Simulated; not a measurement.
Tb2PbF: start and end of a relaxation

A trial structure of Tb2PbF was built thus: random cell by space group and Wyckoff sites (P4/mmm, No. 123). Lengths were set from tabulated atomic sizes, so they are only a guess.

start.cif

```cif
data_structure
_symmetry_space_group_name_H-M 'P4/mmm'
_symmetry_Int_Tables_number 123
_cell_length_a 3.7870
_cell_length_b 3.7870
_cell_length_c 7.0842
_cell_angle_alpha 90.000
_cell_angle_beta 90.000
_cell_angle_gamma 90.000
_cell_volume 101.59
loop_
_atom_site_label
_atom_site_type_symbol
_atom_site_symmetry_multiplicity
_atom_site_Wyckoff_symbol
_atom_site_fract_x
_atom_site_fract_y
_atom_site_fract_z
_atom_site_occupancy
Tb1 Tb 1 c 0.50000 0.50000 0.00000 1
Tb2 Tb 1 a 0.00000 0.00000 0.00000 1
Pb1 Pb 1 d 0.50000 0.50000 0.50000 1
F1 F 1 b 0.00000 0.00000 0.50000 1
```

Level of theory: DFT PBE, scalar-relativistic, plane waves, PAW, and for the lanthanide a 4f-in-core norm-conserving potential. Cutoff 690 eV, Gaussian smearing, Γ-centred meshes. Cell and atoms relax first on a coarse mesh and then on a finer one. In between, the cell is made exact in the group found at 0.06 Å. In metals the finer mesh still leaves noise of several meV/atom or more. The steps can't lower the symmetry of their start. No spin polarisation.

end.cif

```cif
data_structure
_symmetry_space_group_name_H-M 'P4/mmm'
_symmetry_Int_Tables_number 123
_cell_length_a 4.4332
_cell_length_b 4.4332
_cell_length_c 5.9465
_cell_angle_alpha 90.000
_cell_angle_beta 90.000
_cell_angle_gamma 90.000
_cell_volume 116.87
loop_
_atom_site_label
_atom_site_type_symbol
_atom_site_symmetry_multiplicity
_atom_site_Wyckoff_symbol
_atom_site_fract_x
_atom_site_fract_y
_atom_site_fract_z
_atom_site_occupancy
Tb1 Tb 1 c 0.50000 0.50000 0.00000 1
Tb2 Tb 1 a 0.00000 0.00000 0.00000 1
Pb1 Pb 1 d 0.50000 0.50000 0.50000 1
F1 F 1 b 0.00000 0.00000 0.50000 1
```

The symmetry stays P4/mmm (No. 123). The volume per atom grows by 15.0 %, from 25.4 to 29.2 Å³. The shortest distance goes from 2.68 Å (Pb–F and Tb–Tb) to 2.97 Å (Tb–F and Tb–Pb). The ratio c/a of the conventional cell changes by a factor of 0.72. The energy falls by about 0.45 eV/atom (the start's value is from the coarse mesh).

* Volume per atom: 29.22 Å³
* Density: 7.73 g/cm³
* Formation energy: −0.28 eV/atom
* Gap on the 10×10×8 mesh of the 4-atom cell: 0 eV (a metal)

Formation energies are uncorrected and refer to the elements' standard structures at the same level (F₂ as a molecule).

The last run used Gaussian smearing of 0.10 eV. These runs have no spin–orbit coupling, which can matter for Pb. An odd number of valence electrons (the lanthanide is held trivalent, its 4f shell in the core) allows no gap without spin; another valence of the lanthanide, a larger cell or a magnetic state could open one. The cell is a metal run without spin; a magnetic state may lie lower. Symmetry constrained the relaxation, so the result can be a saddle point. In all, the 3 runs took 4.1 min on 1 thread of Intel(R) Xeon(R) Processor @ 2.70GHz, on a shared host. Another cell of Tb2PbF relaxed alike, in P4/mmm, lies 0.72 eV/atom lower, so this cell isn't the stable form at this level.

The lanthanide is trivalent by construction, without f bands, f moments or other valences. The reference runs of the other elements, and any phases without the lanthanide, used 420 eV, which shifts energies against them by under 10 meV/atom. The lanthanide's reference is the lowest of its hcp, dhcp and fcc cells.
